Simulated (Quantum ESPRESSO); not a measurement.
Crystal: TePd.

```
CELL_PARAMETERS angstrom
3.63109 0.00000 0.00000
0.00000 3.63109 0.00000
0.00000 0.00000 3.63109
ATOMIC_POSITIONS crystal
Pd 0.00000 0.00000 0.00000
Te 0.50000 0.50000 0.50000
```

Measurements of this composition are mostly on another form, of space group No. 194.

Base run:

- Program: Quantum ESPRESSO 7.5
- Functional: PW91
- Potentials or basis: unnamed-code NC SR PBE
- Cutoff: 1116 eV
- Density cutoff: 4463 eV
- k mesh: 5 × 5 × 5
- Occupations: gaussian, width 0.05 eV
- Spin: collinear spin, ferromagnetic start
- Starting moments: [2.0, 0.0] μB
- Hubbard terms: Pd d U = 4 eV

Its results: band gap on the k mesh none (metal or under the smearing width); pressure -10.0 GPa; net moment 0.00 μB per cell.

Task: After a change of settings the same cell gave: band gap on the k mesh none (metal or under the smearing width); pressure -16.1 GPa; net moment 0.00 μB per cell. Which change was it?
A. functional from PW91 to RPBE
B. functional from PW91 to revPBE
C. functional from PW91 to PBEsol
D. functional from PW91 to LDA

Result: D.

LDA binds more tightly than PW91, so the same cell stands under less pressure.

Caveats: the potentials were made for another functional, which shifts forces and pressure; the U is typed as a test and isn't derived for this compound.

Runs at the PBE level aren't shown here.

Wall-clock times with 2 atoms in the input: RPBE+U single point, 21 s; revPBE+U single point, 21 s; LDA+U single point, 26 s; PBEsol+U single point, 30 s; PW91+U single point, 30 s. They ran on 2 MPI ranks of Intel Xeon at 2.7 GHz. Each time covers all that its run computed. The hosts were shared with other jobs, which can slow a run.
